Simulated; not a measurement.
# CdIn2Se4 (element-swapped structure): how the settings move a single-point run

Question: which choices in the input matter for CdIn2Se4 (element-swapped structure)?

Method: reference: DFT PBE, plane waves, PAW, scalar-relativistic, no spin polarisation.

### Step 1. The structure to begin with

Symmetry: I-4, No. 82, tetragonal system. The conventional cell has a = 6.126 Å, b = 6.126 Å, c = 11.362 Å, α = 90.00°, β = 90.00°, γ = 90.00°. Around Se (site symmetry 1) lie 2 In at 2.59 to 2.60 Å and 1 Cd at 2.66 Å. Cd (site symmetry -4) is surrounded by 4 Se at 2.66 Å. In (site symmetry -4) is surrounded by 4 Se at 2.60 Å. Around In (site symmetry -4) lie 4 Se at 2.59 Å.

Structure file:

```xyz
7
Lattice="0.0000 6.1258 0.0000 6.1258 0.0000 0.0000 3.0629 3.0629 -5.6810" Properties=species:S:1:pos:R:3 pbc="T T T"
Se    4.5943    4.5331   -4.2039
Se    1.4702    4.5943   -1.4771
Se    7.6572    7.7185   -4.2039
Se    4.6556    1.5314   -1.4771
Cd    3.0629    3.0629    0.0000
In    3.0629    6.1258   -2.8405
In    0.0000    0.0000    0.0000
```

### Step 2. The reference run

Contents of input.yaml:

```yaml
crystal:
  lattice:
    - [0.0, 6.125784, 0.0]
    - [6.125784, 0.0, 0.0]
    - [3.062892, 3.062892, -5.680993]
  atoms:
    - { symbol: Se, position: [0.37, 0.38, 0.74] }
    - { symbol: Se, position: [0.62, 0.11, 0.26] }
    - { symbol: Se, position: [0.89, 0.88, 0.74] }
    - { symbol: Se, position: [0.12, 0.63, 0.26] }
    - { symbol: Cd, position: [0.5, 0.5, 0.0] }
    - { symbol: In, position: [0.75, 0.25, 0.5] }
    - { symbol: In, position: [0.0, 0.0, 0.0] }
  symmetry: { tolerance: 0.0003 }
kpoints:
  mp_grid: { grid: [4, 4, 4], shift: [0, 0, 0] }
magnetization:
  spin_polarized: false
scf:
  occupations: { method: fermi_dirac, width: 0.0928 }
hamiltonian:
  pseudopotentials: { kind: paw }
  xc: pbe
basis:
  ecutwfc: 420
output:
  forces: true
  stress: true
  eigenvalues: true
  write_density: true
  write_potential: true
  elf: true
  volumetric_format: npy
```

Launch:

```sh
$ dft run input.yaml --threads 1 --pin off --max-ram 2560MiB --backend cpu --events-out ev --progress --plain --runs-dir out
```

Standard output (excerpt; [...] marks lines left out):

```text
Warning: RAYON_NUM_THREADS=1 ignored (pool sized by the plan → 1); use --threads N
[...]
Pseudopotentials: kind: paw
Pseudopotential: Se, paw, valence charge 16, recommended cutoff 420 eV (normal), Se.paw
Pseudopotential: Cd, paw, valence charge 20, recommended cutoff 420 eV (normal), Cd.paw
Pseudopotential: In, paw, valence charge 13, recommended cutoff 420 eV (normal), In.paw
Functional definition: PBE
[...]
Crystal: 7 atoms, lattice volume = 213.181 Å³
Basis set: ecut = 420 eV, 4179 PW (Γ), exchange–correlation on 90×90×96 points (8 copies of the dense FFT grid, shifted against one another)
Bands: 66, of which v1, the nominal top of the filled ones, is band 55 counted from 1 (54 counted from 0)
Symmetry: 4 space group operations
Space group: I-4 (ITA 82), of the structure as read, at distance tolerance 1.8e-3 Å
k-points: 14 of 64 (time reversal used)
[...]
SCF iter   1: F=—  HF=-41330.407006 eV  |F-HF|=—  |Δ(HF+E_count)|=         —  Δρ=7.32e-4  dr2=1.30e-3  ethr=1.77e-3  ⟨swp⟩=6.2  Hψ=3281  notcnv=0  defer=3
[...]
SCF iter   6: F=-41330.409284 eV  HF=-41330.409283 eV  |F-HF|=4.40e-8  |Δ(HF+E_count)|=   5.14e-7  Δρ=4.22e-6  dr2=3.67e-8  ethr=9.09e-11  ⟨swp⟩=13.2  Hψ=7034  notcnv=0
[...]
SCF converged after 6 iterations
Free energy (F): -41330.409284 eV
[...]
E sigma→0 (E₀):  -41330.409086 eV
Entropy (-TS):   -0.000395 eV (-0.056 meV/atom)
Fermi energy:    6.459375 eV
[...]
--- Forces (eV/Å), atoms counted from 1 ---
  atom   1  Se     0.31193317    -0.13739782     0.34669376
  atom   2  Se    -0.13739782    -0.31193317    -0.34669376
  atom   3  Se    -0.31193317     0.13739782     0.34669376
  atom   4  Se     0.13739782     0.31193317    -0.34669376
  atom   5  Cd    -0.00000000    -0.00000000     0.00000000
  atom   6  In     0.00000000    -0.00000000     0.00000000
  atom   7  In    -0.00000000    -0.00000000     0.00000000
[...]
--- Stress (GPa, compression-positive) ---
        1.757168       0.000001      -0.000000
       -0.000001       1.757168       0.000000
       -0.000000       0.000000       2.381415
  P = ⅓ Tr σ = 1.9653 GPa (19.653 kbar)
--- Band table (eV; the first three rows and the last of 14) ---
[...]
```

Wall time 6.3 s (1 thread of AMD EPYC 9R45 (Zen 5), shared host); peak memory 0.57 GiB.

### Step 3. Variant: preconditioner kerker_dos, dispersion d3bjatm

Changes to input.yaml since step 2:

```diff
@@ -20,2 +20,3 @@
   occupations: { method: fermi_dirac, width: 0.0928 }
+  mixing: { preconditioner: kerker_dos }
 hamiltonian:
@@ -23,2 +24,3 @@
   xc: pbe
+  dispersion: d3bjatm
 basis:
@@ -29,5 +31 @@
   eigenvalues: true
-  write_density: true
-  write_potential: true
-  elf: true
-  volumetric_format: npy
```

Launch:

```sh
$ dft run input.yaml --threads 1 --pin off --max-ram 2560MiB --backend cpu --events-out ev --progress --plain --runs-dir out
```

Standard output (excerpt; [...] marks lines left out):

```text
Warning: RAYON_NUM_THREADS=1 ignored (pool sized by the plan → 1); use --threads N
[...]
[... 5 set-up lines as earlier in the session ...]
[...]
Crystal: 7 atoms, lattice volume = 213.181 Å³
Basis set: ecut = 420 eV, 4179 PW (Γ), exchange–correlation on 90×90×96 points (8 copies of the dense FFT grid, shifted against one another)
Bands: 66, of which v1, the nominal top of the filled ones, is band 55 counted from 1 (54 counted from 0)
[... 2 set-up lines as earlier in the session ...]
k-points: 14 of 64 (time reversal used)
[...]
SCF iter   6: F=-41332.322061 eV  HF=-41332.322060 eV  |F-HF|=1.04e-7  |Δ(HF+E_count)|=   1.57e-6  Δρ=5.01e-6  dr2=5.42e-8  ethr=9.09e-11  ⟨swp⟩=8.1  Hψ=3855  notcnv=0
[...]
SCF converged after 6 iterations
Free energy (F): -41332.322061 eV
[...]
E sigma→0 (E₀):  -41332.321863 eV
Entropy (-TS):   -0.000395 eV (-0.056 meV/atom)
Fermi energy:    6.459366 eV
[...]
--- Forces (eV/Å), atoms counted from 1 ---
  atom   1  Se     0.32045974    -0.14619286     0.35231442
  atom   2  Se    -0.14619286    -0.32045974    -0.35231442
  atom   3  Se    -0.32045974     0.14619286     0.35231442
  atom   4  Se     0.14619286     0.32045974    -0.35231442
  atom   5  Cd    -0.00000000    -0.00000000     0.00000000
  atom   6  In    -0.00000000    -0.00000000     0.00000000
  atom   7  In     0.00000000    -0.00000000     0.00000000
[...]
--- Stress (GPa, compression-positive) ---
        0.178549       0.000000      -0.000000
       -0.000000       0.178549      -0.000000
       -0.000000       0.000000       0.810362
  P = ⅓ Tr σ = 0.3892 GPa (3.892 kbar)
--- Band table (eV; the first three rows and the last of 14) ---
[...]
```

Wall time 4.5 s (1 thread of AMD EPYC 9R45 (Zen 5), shared host); peak memory 0.56 GiB.

The energy moves by -273.3 meV/atom, nearly all of it the dispersion term itself (-273.3 meV/atom); that offset belongs to the model and is no gain or loss of stability; the pressure goes from 2.0 to 0.4 GPa.

### Step 4. Changing settings: symmetry.detect false, scf.algorithm direct_min, tolerance left out

Changes to input.yaml since step 2:

```diff
@@ -13,3 +13,3 @@
     - { symbol: In, position: [0.0, 0.0, 0.0] }
-  symmetry: { tolerance: 0.0003 }
+  symmetry: { detect: false }
 kpoints:
@@ -20,2 +20,3 @@
   occupations: { method: fermi_dirac, width: 0.0928 }
+  algorithm: direct_min
 hamiltonian:
@@ -29,5 +30 @@
   eigenvalues: true
-  write_density: true
-  write_potential: true
-  elf: true
-  volumetric_format: npy
```

Launch:

```sh
$ dft run input.yaml --threads 1 --pin off --max-ram 2560MiB --backend cpu --events-out ev --progress --plain --runs-dir out
```

Standard output (excerpt; [...] marks lines left out):

```text
Warning: RAYON_NUM_THREADS=1 ignored (pool sized by the plan → 1); use --threads N
[...]
[... 5 set-up lines as earlier in the session ...]
[...]
Crystal: 7 atoms, lattice volume = 213.181 Å³
Basis set: ecut = 420 eV, 4179 PW (Γ), exchange–correlation on 90×90×96 points (8 copies of the dense FFT grid, shifted against one another)
Bands: 66, of which v1, the nominal top of the filled ones, is band 55 counted from 1 (54 counted from 0)
Symmetry: 1 space group operations
k-points: 36 of 64 (time reversal used)
[...]
Stability not checked: this state was not tested for a lower state beside it, because a direct minimisation reached the state, and no test of it is asked (direct_minimisation; see scf.lower_state_search)
Free energy (F): -41330.409284 eV
[...]
E sigma→0 (E₀):  -41330.409086 eV
Entropy (-TS):   -0.000395 eV (-0.056 meV/atom)
Fermi energy:    6.459290 eV
[...]
--- Forces (eV/Å), atoms counted from 1 ---
  atom   1  Se     0.31190878    -0.13740713     0.34669746
  atom   2  Se    -0.13740705    -0.31190879    -0.34669668
  atom   3  Se    -0.31190903     0.13740655     0.34669789
  atom   4  Se     0.13740664     0.31190770    -0.34669791
  atom   5  Cd    -0.00000236     0.00000041     0.00000141
  atom   6  In     0.00000252     0.00000169    -0.00000003
  atom   7  In    -0.00000243    -0.00000074    -0.00000575
[...]
--- Stress (GPa, compression-positive) ---
        1.757307       0.000001       0.000000
        0.000001       1.757307      -0.000000
        0.000000      -0.000000       2.381529
  P = ⅓ Tr σ = 1.9654 GPa (19.654 kbar)
--- Band table (eV; the first three rows and the last of 36) ---
[...]
```

Run time: 40 s. Hardware: 1 thread of AMD EPYC 9R45 (Zen 5), shared host; peak memory 1.3 GiB.

With the changed use of symmetry and solver the energy agrees within 0.5 meV/atom.

### Step 5. Changing settings: occupations.method tetrahedron, width left out

Changes to input.yaml since step 2:

```diff
@@ -19,3 +19,3 @@
 scf:
-  occupations: { method: fermi_dirac, width: 0.0928 }
+  occupations: { method: tetrahedron }
 hamiltonian:
```

Launch:

```sh
$ dft run input.yaml --threads 1 --pin off --max-ram 2560MiB --backend cpu --events-out ev --progress --plain --runs-dir out
```

Standard output (excerpt; [...] marks lines left out):

```text
Warning: output.forces, output.stress, relax.cell or npt_langevin: where a Kohn–Sham band that disperses or a degenerate level is filled in part under the method tetrahedron, the forces or the stress that this run publishes need not agree with its energy (scf.occupations.method in the [...]
Warning: RAYON_NUM_THREADS=1 ignored (pool sized by the plan → 1); use --threads N
band count auto-derived: 67 (N_el = 110.0; filled up to band 55; 66 by the electrons, moments and atoms)
[...]
[... 5 set-up lines as earlier in the session ...]
[...]
Crystal: 7 atoms, lattice volume = 213.181 Å³
Basis set: ecut = 420 eV, 4179 PW (Γ), exchange–correlation on 90×90×96 points (8 copies of the dense FFT grid, shifted against one another)
[...]
SCF converged after 6 iterations
Stability not checked: this state was not tested for a lower state beside it, because cold or Methfessel-Paxton smearing, or corrected tetrahedra, fill the levels in a way that the test cannot read (fill_not_monotonic; see scf.lower_state_search)
Free energy (F): -41330.409231 eV
[...]
E sigma→0 (E₀):  -41330.409231 eV
Fermi energy:    5.876036 eV
[...]
--- Forces (eV/Å), atoms counted from 1 ---
  atom   1  Se     0.31185339    -0.13741240     0.34667386
  atom   2  Se    -0.13741240    -0.31185339    -0.34667386
  atom   3  Se    -0.31185339     0.13741240     0.34667386
  atom   4  Se     0.13741240     0.31185339    -0.34667386
  atom   5  Cd    -0.00000000    -0.00000000     0.00000000
  atom   6  In     0.00000000    -0.00000000     0.00000000
  atom   7  In     0.00000000    -0.00000000     0.00000000
[...]
--- Stress (GPa, compression-positive) ---
        1.756428       0.000001      -0.000000
       -0.000001       1.756428      -0.000000
       -0.000000       0.000000       2.381011
  P = ⅓ Tr σ = 1.9646 GPa (19.646 kbar)
--- Band table (eV; the first three rows and the last of 14) ---
[...]
```

Run time: 5.2 s. Hardware: 1 thread of AMD EPYC 9R45 (Zen 5), shared host; peak memory 0.56 GiB.

Changing the smearing hardly moves the energy: 0.0 meV/atom.

### Step 6. Changed: lower_state_search light

Changes to input.yaml since step 2:

```diff
@@ -20,2 +20,3 @@
   occupations: { method: fermi_dirac, width: 0.0928 }
+  lower_state_search: light
 hamiltonian:
@@ -29,5 +30 @@
   eigenvalues: true
-  write_density: true
-  write_potential: true
-  elf: true
-  volumetric_format: npy
```

Launch:

```sh
$ dft run input.yaml --threads 1 --pin off --max-ram 2560MiB --backend cpu --events-out ev --progress --plain --runs-dir out
```

Standard output (excerpt; [...] marks lines left out):

```text
Warning: RAYON_NUM_THREADS=1 ignored (pool sized by the plan → 1); use --threads N
[...]
[... 5 set-up lines as earlier in the session ...]
[...]
Crystal: 7 atoms, lattice volume = 213.181 Å³
Basis set: ecut = 420 eV, 4179 PW (Γ), exchange–correlation on 90×90×96 points (8 copies of the dense FFT grid, shifted against one another)
Bands: 66, of which v1, the nominal top of the filled ones, is band 55 counted from 1 (54 counted from 0)
[... 2 set-up lines as earlier in the session ...]
k-points: 14 of 64 (time reversal used)
[...]
SCF iter   6: F=-41330.409284 eV  HF=-41330.409283 eV  |F-HF|=4.40e-8  |Δ(HF+E_count)|=   5.14e-7  Δρ=4.22e-6  dr2=3.67e-8  ethr=9.09e-11  ⟨swp⟩=8.0  Hψ=3930  notcnv=0
[...]
SCF converged after 6 iterations
Free energy (F): -41330.409284 eV
[...]
E sigma→0 (E₀):  -41330.409086 eV
Entropy (-TS):   -0.000395 eV (-0.056 meV/atom)
Fermi energy:    6.459375 eV
[...]
--- Forces (eV/Å), atoms counted from 1 ---
  atom   1  Se     0.31193276    -0.13739771     0.34669379
  atom   2  Se    -0.13739771    -0.31193276    -0.34669379
  atom   3  Se    -0.31193276     0.13739771     0.34669379
  atom   4  Se     0.13739771     0.31193276    -0.34669379
  atom   5  Cd    -0.00000000    -0.00000000     0.00000000
  atom   6  In     0.00000000    -0.00000000     0.00000000
  atom   7  In    -0.00000000    -0.00000000     0.00000000
[...]
--- Stress (GPa, compression-positive) ---
        1.757167       0.000001      -0.000000
       -0.000001       1.757167       0.000000
       -0.000000      -0.000000       2.381413
  P = ⅓ Tr σ = 1.9652 GPa (19.652 kbar)
--- Band table (eV; the first three rows and the last of 14) ---
[...]
```

It took 4.2 s on 1 thread of AMD EPYC 9R45 (Zen 5), shared host; peak memory 0.57 GiB.

The changed input (search for lower states) leaves the energy the same to the digits printed.

### Step 7. All runs together

| run | ending | energy change | pressure (GPa) | gap (eV) | force (eV/Å) | cycles | time |
| --- | --- | --- | --- | --- | --- | --- | --- |
| reference | converged | 0 | 2.0 | 1.02 | 0.49 | 6 | 6.3 s |
| 1: preconditioner kerker_dos, dispersion d3bjatm | converged | -273.3 meV/atom (offset of the dispersion model) | 0.4 | 1.02 | 0.50 | 6 | 4.5 s |
| 2: symmetry.detect false, scf.algorithm direct_min, tolerance left out | converged | 0.0 meV/atom | 2.0 | 1.02 | 0.49 | 5 | 40 s |
| 3: occupations.method tetrahedron, width left out | converged | 0.0 meV/atom (σ→0) | 2.0 | 1.02 | 0.49 | 6 | 5.2 s |
| 4: lower_state_search light | converged | 0.0 meV/atom | 2.0 | 1.02 | 0.49 | 6 | 4.2 s |

Times don't compare one to one where runs were asked for different outputs or read a saved state (see the inputs); cycles may leave out searches for a lower state.

Residual by cycle in the longest SCF loop of each run; runs are numbered as in the table. The quantity is the density residual dr2, in eV.

| cycle | reference | run 1 | run 2 | run 3 | run 4 |
| --- | --- | --- | --- | --- | --- |
| 1 | 0.0013 | 0.0013 | 0.00105 | 0.00125 | 0.0013 |
| 2 | 3.1e-4 | 3.2e-4 | 1.7e-4 | 2.9e-4 | 3.1e-4 |
| 3 | 3.9e-5 | 5.1e-5 | 1.7e-5 | 3.6e-5 | 3.9e-5 |
| 4 | 6.4e-6 | 4.1e-6 | 3.9e-7 | 5.7e-6 | 6.4e-6 |
| 5 | 5.8e-7 | 5.6e-7 | 1.7e-8 | 6.4e-7 | 5.8e-7 |
| 6 | 3.7e-8 | 5.4e-8 | - | 5.8e-8 | 3.7e-8 |

What this shows: Of the converged runs whose energies compare with the reference's, none moves it noticeably. The pressure spans 0.4 to 2.0 GPa over the reference and the converged variants.

The reference has limits of its own: the structure is made up and not relaxed.

The gaps are Kohn-Sham values of a semilocal functional, not quasiparticle or optical gaps. Such gaps usually fall short of the measured ones.
